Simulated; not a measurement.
# Phonon spectrum of SrMgCl₄

These are results of an electronic-structure code, DFT PBE, scalar-relativistic, plane waves, PAW, not measurements. Settings: 420 eV plane-wave cutoff, Γ-centred 6×6×4 mesh, fixed occupations. No spin polarisation. Phonons by linear response, acoustic sum rule imposed.

Equilibrium structure at this level:
```yaml
crystal:
  lattice:
    - [5.08714, 0.00000, -0.00316]
    - [0.00000, 5.05906, 0.00000]
    - [-1.89823, 0.00000, 6.57916]
  atoms:
    - { symbol: Sr, position: [0.50000, 0.53150, 0.50000] }
    - { symbol: Mg, position: [0.00000, 0.84406, 0.00000] }
    - { symbol: Cl, position: [0.38749, 0.02503, 0.23562] }
    - { symbol: Cl, position: [0.09968, 0.53682, 0.76438] }
    - { symbol: Cl, position: [0.61251, 0.02503, 0.76438] }
    - { symbol: Cl, position: [0.90032, 0.53682, 0.23562] }
```

The structure comes from a generated guess, relaxed at this level; another structure or a mixture of phases may lie lower. The q mesh is coarse, so values between its points are rough.

Force constants from linear response on a 2×1×1 q mesh.

Question: Is the structure dynamically stable on this mesh?

Answer: Yes, on this mesh: no mode is imaginary. Between the mesh points the interpolation dips to 66i cm⁻¹.

Question: Give the frequencies (cm⁻¹; i marks imaginary ones) at the irreducible q points, in fractions of the reciprocal vectors, the Γ row without the LO field.

Answer:
```tsv
q	star	frequencies
0.000 0.000 0.000	1	0 0 0 62 82 82 91 91 124 135 145 153 162 167 257 276 301 382
-0.500 0.000 0.000	1	57 60 68 77 85 100 107 118 124 132 139 149 151 171 247 293 302 392
```

Timing: the PBE phonon run behind this needed 4.7 min of wall time on 4 threads of Intel Xeon Platinum 8488C (Sapphire Rapids), with a peak memory of 1.8 GiB. The command was `dft run input.yaml --threads 4 --pin off --max-ram 8192MiB --backend cpu --events-out ev --progress --plain --runs-dir out`. The host was shared, so the time is rough. The program was a development build.
